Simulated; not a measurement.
Equation of state of yttrium, simple cubic

Theory: DFT, LDA (PW92), plane waves (420 eV) with PAW, scalar-relativistic. (PAW data from PBE, frozen cores regenerated.)

The cell is scaled uniformly from the relaxed one, with fractional coordinates and shape fixed. Energies are extrapolated to zero smearing, pressures are those at the given smearing. Magnetic state: spin not included.

```json
{"V (Å³/atom)": "27.267", "E − E₀ (meV/atom)": "47.3", "P (GPa)": "4.84"}
{"V (Å³/atom)": "28.506", "E − E₀ (meV/atom)": "18.7", "P (GPa)": "2.90"}
{"V (Å³/atom)": "29.746", "E − E₀ (meV/atom)": "3.8", "P (GPa)": "1.29"}
{"V (Å³/atom)": "30.985", "E − E₀ (meV/atom)": "0.2", "P (GPa)": "-0.05"}
{"V (Å³/atom)": "32.224", "E − E₀ (meV/atom)": "6.1", "P (GPa)": "-1.19"}
{"V (Å³/atom)": "33.464", "E − E₀ (meV/atom)": "20.3", "P (GPa)": "-2.17"}
{"V (Å³/atom)": "34.703", "E − E₀ (meV/atom)": "41.5", "P (GPa)": "-2.99"}
```

Task: Fit a third-order Birch-Murnaghan equation.

Result: V₀ = 30.80 Å³/atom, B₀ = 32 GPa, B₀′ = 3.1.

Run times: 7 timed runs behind this took 0.37 to 0.56 s of wall time each (median 0.39 s), on 2 threads of AMD EPYC 9R45 (Zen 5). The hosts were shared, and the program was a development build.
